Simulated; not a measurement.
These are results of DFT PBE, scalar-relativistic, plane waves, PAW, not measurements. Settings: cutoff 420 eV, Γ-centred meshes spaced at most about 0.3 Å⁻¹, and about 0.25 Å⁻¹ or finer for metals (2π included), Gaussian smearing. Cells run with spin keep no moment; the others have no spin polarisation.

These are static total energies at zero pressure.

Two relaxed structures of TiGa₆:

A.

```yaml
crystal:
  lattice:
    - [0.00000, 3.96376, 3.96376]
    - [3.96376, 0.00000, 3.96376]
    - [3.96376, 3.96376, 0.00000]
  atoms:
    - { symbol: Ti, position: [0.00000, 0.00000, 0.00000] }
    - { symbol: Ga, position: [0.50000, 0.50000, 0.00000] }
    - { symbol: Ga, position: [0.50000, 0.00000, 0.50000] }
    - { symbol: Ga, position: [0.00000, 0.00000, 0.50000] }
    - { symbol: Ga, position: [0.00000, 0.50000, 0.00000] }
    - { symbol: Ga, position: [0.00000, 0.50000, 0.50000] }
    - { symbol: Ga, position: [0.50000, 0.00000, 0.00000] }
```

B.

```yaml
crystal:
  lattice:
    - [7.11200, 0.00000, 0.00000]
    - [-3.55600, 6.15917, 0.00000]
    - [0.00000, 0.00000, 2.78795]
  atoms:
    - { symbol: Ti, position: [0.00000, 0.00000, 0.50000] }
    - { symbol: Ga, position: [0.41429, 0.13565, 0.00000] }
    - { symbol: Ga, position: [0.86435, 0.27864, 0.00000] }
    - { symbol: Ga, position: [0.72136, 0.58571, 0.00000] }
    - { symbol: Ga, position: [0.58571, 0.86435, 0.00000] }
    - { symbol: Ga, position: [0.13565, 0.72136, 0.00000] }
    - { symbol: Ga, position: [0.27864, 0.41429, 0.00000] }
```

Question: Which form is favoured at zero pressure, and by what margin per atom?

Answer: A is lower, by 55 meV/atom. A has space group Fm-3m (No. 225), 17.8 Å³/atom and no gap on its mesh; B has space group P6/m (No. 175), 17.4 Å³/atom and no gap. Counting all near atoms (those within 1.25 times the shortest distance at each site), A has Ti 12, Ga 10 and B has Ti 14, Ga 9. Both come from invented guesses. The lowest form computed isn't among them: it has space group P4/mmm (No. 123), 17.7 Å³/atom and lies 30 meV/atom below the best shown.

Cells relaxed within their symmetry can be saddle points. Some structure types and database cells were kept out of the candidates from the start, so a known form may be missing.
